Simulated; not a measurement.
## Cs, dhcp: geometry optimisation

The calculation used DFT, LDA (PW92), plane waves (420 eV) with PAW, scalar-relativistic. The PAW files were generated under PBE, with cores re-solved for the functional.

k-point mesh 7×7×2, Fermi-Dirac smearing 0.1 eV, no spin polarisation. Cell and atoms relax.

Starting structure:

```
Cs
1.0
     5.38548    0.00000    0.00000
    -2.69274    4.66396    0.00000
     0.00000    0.00000   17.58896
Cs
4
Direct
  0.00000 0.00000 0.00000
  0.00000 0.00000 0.50000
  0.33333 0.66667 0.25000
  0.66667 0.33333 0.75000
```

**Question.** What cell does the relaxation end in?

**Answer.** P6_3/mmc with a = 5.138 Å, c = 16.837 Å (c/a = 3.277); 96.23 Å³ per atom against 110.45 at the start (-12.9 %).

**Question.** How much energy does the relaxation gain?

**Answer.** 13.6 meV per atom.

Path of the relaxation (the plane waves are chosen anew near the end, which can shift the energy a little):

```json
{"step": "0", "E − E(final) (meV/atom)": "13.55", "V (Å³/atom)": "110.448", "P (GPa)": "-0.27", "max force (eV/Å)": "0.000"}
{"step": "1", "E − E(final) (meV/atom)": "11.54", "V (Å³/atom)": "109.224", "P (GPa)": "-0.25", "max force (eV/Å)": "0.000"}
{"step": "2", "E − E(final) (meV/atom)": "0.19", "V (Å³/atom)": "94.330", "P (GPa)": "0.04", "max force (eV/Å)": "0.000"}
{"step": "3", "E − E(final) (meV/atom)": "-0.02", "V (Å³/atom)": "96.227", "P (GPa)": "-0.01", "max force (eV/Å)": "0.000"}
{"step": "4", "E − E(final) (meV/atom)": "0.00", "V (Å³/atom)": "96.227", "P (GPa)": "-0.01", "max force (eV/Å)": "0.000"}
```

The run behind this (4 atoms in its input) needed 28 s on 2 threads (processor not recorded). The program was a development build.
